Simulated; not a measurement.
**TiO, rocksalt type: two electronic states of one cell**

Aim: solve TiO, rocksalt type (a borrowed structure type, volume estimated) from each of its saved states, at one geometry and mesh, and see which is lowest and how they differ.

Program: an electronic-structure code. Level of theory: DFT, r2SCAN, plane waves, PAW. These are calculated values, not measurements.

### 1 The structure

It takes space group Fm-3m (No. 225, cubic). Conventional cell: a = 4.524 Å, b = 4.524 Å, c = 4.524 Å, α = 90.00°, β = 90.00°, γ = 90.00°. Ti (site symmetry m-3m) is surrounded by 6 O at 2.26 Å. Around O (site symmetry m-3m) lie 6 Ti at 2.26 Å.

Its coordinates follow in the input file.

The states: A, Ti1 down, Ti2 up (collinear spin); B, Ti1 up, Ti2 up (collinear spin). Each run reads its own saved solution as saved_state.

### 2 Run from state A

input.yaml

```yaml
crystal:
  lattice:
    - [4.52445311, 2.26222656, 2.26222656]
    - [2.26222656, 4.52445311, 2.26222656]
    - [2.26222656, 2.26222656, 4.52445311]
  atoms:
    - { symbol: Ti, position: [0.0, 0.0, 0.0], spin: 2.0 }
    - { symbol: Ti, position: [0.5, 0.5, 0.5], spin: 2.0 }
    - { symbol: O, position: [0.25, 0.25, 0.25] }
    - { symbol: O, position: [0.75, 0.75, 0.75] }
  symmetry: { detect: false, time_reversal: true }
kpoints:
  mp_grid: { grid: [7, 7, 7], shift: [0, 0, 0] }
  band_path:
    path:
      - [0.0, 0.0, 0.0]
      - [0.5, 1.0, 0.5]
      - [0.875, 1.25, 0.875]
      - [1.125, 1.125, 0.75]
      - [0.0, 0.0, 0.0]
      - [1.0, 1.0, 1.0]
      - [1.0, 1.25, 0.75]
      - [0.5, 1.0, 0.5]
    npoints: 8
magnetization:
  spin_polarized: true
scf:
  occupations: { method: fermi_dirac, width: 0.0133 }
  lower_state_search: "off"
  max_iter: 200
hamiltonian:
  pseudopotentials: { kind: paw }
  xc: r2scan
basis:
  ecutwfc: 500
  fft_grid_basis: typed
output:
  forces: true
  stress: true
  eigenvalues: true
  bader: true
  populations: true
  elf: true
  write_potential: true
  volumetric_format: npy
  dos:
    e_range: [-12, 8]
    de: 0.05
    projected: { site_lists: { O: [O], Ti: [Ti] } }
checkpoint:
  read: saved_state
```

Standard output, shortened:

```text
Warning: RAYON_NUM_THREADS=1 ignored (pool sized by the plan → 1); use --threads N
[...]
Pseudopotentials: kind: paw
Pseudopotential: Ti, paw, valence charge 12, recommended cutoff 500 eV (meta_gga), Ti.paw
Pseudopotential: O, paw, valence charge 6, recommended cutoff 500 eV (meta_gga), O.paw
Functional definition: r2SCAN
[...]
Crystal: 4 atoms, lattice volume = 46.309 Å³
Basis set: ecut = 500 eV, 1189 PW (Γ), exchange–correlation on 180×180×180 points (64 copies of the dense FFT grid, shifted against one another)
Bands: 24, of which v1, the nominal top of the filled ones, is band 18 counted from 1 (17 counted from 0)
Symmetry: 1 space group operations
k-points: 172 of 343 (time reversal used)
[...]
Starting moments: Σ|m| = 4 μB on 2 of 4 sites; this step starts from the density that it was given
[...]
SCF iter   1: F=-6150.264059 eV  HF=-6150.107850 eV  |F-HF|=1.56e-1  |Δ(HF+E_count)|=         —  Δρ=4.66e-3 (↑4.10e-3 ↓4.66e-3)  dr2=1.26e-3  dr2_τ=3.08e-3  dr2_m=5.41e-3  M=-0.006 μB ∫|m|=3.109 μB  β_m=0.30  ethr=3.52e-6  ⟨swp⟩=1.8  Hψ=46023  notcnv=0
[...]
spin=Collinear: Kerker preconditioning applied to the charge; magnetization (m = ρ↑ − ρ↓) channel mixes plain (no charge-response kernel on spin).
[...]
spin-set hold released at iteration 7 (settled: charge residual and site-moment steps within their bounds): the magnetisation degrees of freedom join the quasi-Newton model from the next iteration; the mixer history was flushed
[...]
WARN: the starting moments were not kept: 1 of 2 ended reversed and 1 kept their direction, counting a site from 0.1 of the cell's largest site moment. The largest reversed, site 0 (counted from 0, in the order of the report's site_moments_mub), started with +2.0 μB and closes at -1.2e0 [...]
Spin contamination: 1.3606 ħ² per cell (⟨S²⟩ above its minimum at these occupations)
Per-site moments (μB) at R_I (Å): [(-1.152754791429982, 0.93316845290625), (1.152761847193112, 0.93316845290625), (-8.246469446490785e-6, 0.93316845290625), (-8.245300262455226e-6, 0.93316845290625)]
Free energy (F): -6150.274749 eV
[...]
E sigma→0 (E₀):  -6150.273821 eV
Entropy (-TS):   -0.001855 eV (-0.464 meV/atom)
Fermi energy:    14.401317 eV
[...]
--- Forces (eV/Å), atoms counted from 1 ---
  atom   1  Ti    -0.00000000    -0.00000000    -0.00000001
  atom   2  Ti     0.00000000     0.00000000     0.00000000
  atom   3  O     -0.00004989    -0.00001345    -0.00000653
  atom   4  O      0.00004988     0.00001345     0.00000653
[...]
--- Stress (GPa, compression-positive) ---
      -21.883537       0.354877       0.354818
        0.354872     -21.883560       0.354849
        0.354813       0.354847     -21.883659
  P = ⅓ Tr σ = -21.8836 GPa (-218.836 kbar)
--- Band table (eV; the first three rows and the last of 344) ---
  k-point 0 ↑: bands = ["-46.3317", "-44.7330", "-21.7018", "-21.5062", "-21.5062", "-19.9854", "-19.8835", "-19.8835", "-7.9757", "-7.0541", "5.5791", "7.5419", "7.5420", "9.1109", "9.1109", "9.1145", "13.4797", "13.4942", "13.4943", "14.6617", "15.3487", "15.3487", "15.9857", "16.2642"]
[...]
--- Löwdin populations: 4 sites ---
  site symbol       q [e]    m [muB]
     0     Ti     11.0837    -1.5924
     1     Ti     11.0836     1.5924
     2      O      6.8421    -0.0000
     3      O      6.8421    -0.0000
  spilling = 0.004125 (of n_electrons = 36.000000)
--- Bader charges: 4 sites ---
  site symbol  charge [e]  shift [e]    m [muB]
     0     Ti      1.5550     0.0011    -1.4133
     1     Ti      1.5550     0.0011     1.4133
     2      O     -1.5550     0.0011     0.0000
     3      O     -1.5550     0.0011     0.0000
  estimated error of the sums over rays = 3.5e-4 e
```

Run time: 1.7 min. Hardware: 1 thread of an x86-64 CPU, shared host; peak memory 1.2 GiB.

### 3 State A: levels and charges

States per cell by energy window, from dos.tsv and pdos.tsv (tetrahedra; eV from the Fermi level):

```
from    to  total    up  down   O p  Ti d
-8.0  -7.0   3.07  1.53  1.53  2.41  0.34
-7.0  -6.0   6.81  3.41  3.41  5.69  0.98
-6.0  -5.0   0.82  0.41  0.41  0.74  0.07
-5.0  -4.0   0.00  0.00  0.00  0.00  0.00
-4.0  -3.0   0.00  0.00  0.00  0.00  0.00
-3.0  -2.0   0.17  0.09  0.09  0.01  0.16
-2.0  -1.0   1.57  0.79  0.79  0.12  1.43
-1.0   0.0   2.35  1.17  1.17  0.19  2.14
 0.0   1.0   2.41  1.20  1.20  0.15  2.19
```

The bands computed are complete only to about 1.7 eV above the Fermi level.

Gathered by element (positive charge: electrons given up):

| element | atoms | Bader charge (e) | Bader volume (Å³) | Löwdin charge (e) | Bader moment, size (μB) |
| --- | --- | --- | --- | --- | --- |
| Ti | 2 | +1.55 | 10.4 | +0.92 | 1.41 |
| O | 2 | -1.55 | 12.7 | -0.84 | 0.00 |

The Löwdin projection spills 0.4 % of the electrons and depends on the orbitals chosen; where it disagrees with Bader's partition, neither is an observable.

The main site moments: Ti1 down, Ti2 up.

### 4 State B: the run

input.yaml: that of step 2 with these lines changed.

```diff
@@ -10,16 +10,4 @@
     - { symbol: O, position: [0.75, 0.75, 0.75] }
-  symmetry: { detect: false, time_reversal: true }
 kpoints:
   mp_grid: { grid: [7, 7, 7], shift: [0, 0, 0] }
-  band_path:
-    path:
-      - [0.0, 0.0, 0.0]
-      - [0.5, 1.0, 0.5]
-      - [0.875, 1.25, 0.875]
-      - [1.125, 1.125, 0.75]
-      - [0.0, 0.0, 0.0]
-      - [1.0, 1.0, 1.0]
-      - [1.0, 1.25, 0.75]
-      - [0.5, 1.0, 0.5]
-    npoints: 8
 magnetization:
```

Standard output, shortened:

```text
Warning: RAYON_NUM_THREADS=1 ignored (pool sized by the plan → 1); use --threads N
[...]
Pseudopotentials: kind: paw
Pseudopotential: Ti, paw, valence charge 12, recommended cutoff 500 eV (meta_gga), Ti.paw
Pseudopotential: O, paw, valence charge 6, recommended cutoff 500 eV (meta_gga), O.paw
Functional definition: r2SCAN
[...]
Crystal: 4 atoms, lattice volume = 46.309 Å³
Basis set: ecut = 500 eV, 1189 PW (Γ), exchange–correlation on 180×180×180 points (64 copies of the dense FFT grid, shifted against one another)
Bands: 24, of which v1, the nominal top of the filled ones, is band 18 counted from 1 (17 counted from 0)
Symmetry: 24 space group operations
Space group: Fm-3m (ITA 225), of the structure as read, at distance tolerance 3.6e-5 Å
Magnetic group: BNS 225.116 (UNI 1618), of the structure as read, at distance tolerance 3.6e-5 Å
k-points: 44 of 343
[...]
      -25.146529      -0.327142      -0.327142
       -0.327142     -25.146529      -0.327142
       -0.327142      -0.327142     -25.146529
  P = ⅓ Tr σ = -25.1465 GPa (-251.465 kbar)
--- Band table (eV; the first three rows and the last of 88) ---
  k-point 0 ↑: bands = ["-46.3248", "-46.2832", "-21.7889", "-21.4738", "-21.4738", "-21.4429", "-21.4429", "-21.4417", "-8.0513", "-7.1419", "5.4260", "7.4380", "7.4380", "9.0407", "9.0407", "9.0456", "13.1773", "13.1773", "13.2017", "14.3260", "14.6531", "14.7897", "14.7897", "14.9984"]
[...]
--- Löwdin populations: 4 sites ---
  site symbol       q [e]    m [muB]
     0     Ti     11.0927     1.0283
     1     Ti     11.0927     1.0283
     2      O      6.8306     0.0442
     3      O      6.8306     0.0442
  spilling = 0.004262 (of n_electrons = 36.000000)
--- Bader charges: 4 sites ---
  site symbol  charge [e]  shift [e]    m [muB]
     0     Ti      1.5709     0.0011     0.9340
     1     Ti      1.5709     0.0011     0.9340
     2      O     -1.5709     0.0011     0.1403
     3      O     -1.5709     0.0011     0.1403
  estimated error of the sums over rays = 3.6e-4 e
```

Wall time 27 s (1 thread of an x86-64 CPU, shared host); peak memory 0.88 GiB.

### 5 What state B looks like

Counts of states in windows (eV from the Fermi level; tetrahedra), total and projected:

```
from    to  total    up  down   O p  Ti d
-8.0  -7.0   3.46  1.84  1.61  2.76  0.41
-7.0  -6.0   6.37  2.96  3.40  5.35  0.89
-6.0  -5.0   0.48  0.16  0.32  0.44  0.03
-5.0  -4.0   0.00  0.00  0.00  0.00  0.00
-4.0  -3.0   0.00  0.00  0.00  0.00  0.00
-3.0  -2.0   0.32  0.32  0.00  0.02  0.30
-2.0  -1.0   1.04  0.84  0.20  0.07  0.95
-1.0   0.0   2.48  1.81  0.68  0.18  2.26
```

The bands computed are complete only to about 0.5 eV above the Fermi level.

By element, from the tables in the log (a charge is positive for electrons lost):

| element | atoms | Bader charge (e) | Bader volume (Å³) | Löwdin charge (e) | Bader moment, size (μB) |
| --- | --- | --- | --- | --- | --- |
| Ti | 2 | +1.57 | 10.4 | +0.91 | 0.93 |
| O | 2 | -1.57 | 12.7 | -0.83 | 0.14 |

Löwdin charges rest on a small set of atomic orbitals that misses 0.4 % of the electrons, so they need not add up to the cell's charge and can differ from Bader's even in sign.

The main site moments: Ti1 up, Ti2 up.

### 6 Comparison

```
state  free energy (meV/atom)  largest site moment (μB)  size of the net moment (μB/cell)  gap (eV)  pressure (GPa)  largest force (eV/Å)  SCF cycles
    A                     0.0                      1.41                              0.00     metal           -21.9                  0.00          11
    B                   102.4                      0.93                              2.15     metal           -25.1                  0.00           8
```

What this shows: State A wins by 102.4 meV per atom over B. At the same volume their pressures differ by 3.3 GPa. Every run converged, so convergence alone does not show that a state is the lowest.

Caveats: the k mesh is coarse if the cell is a metal.
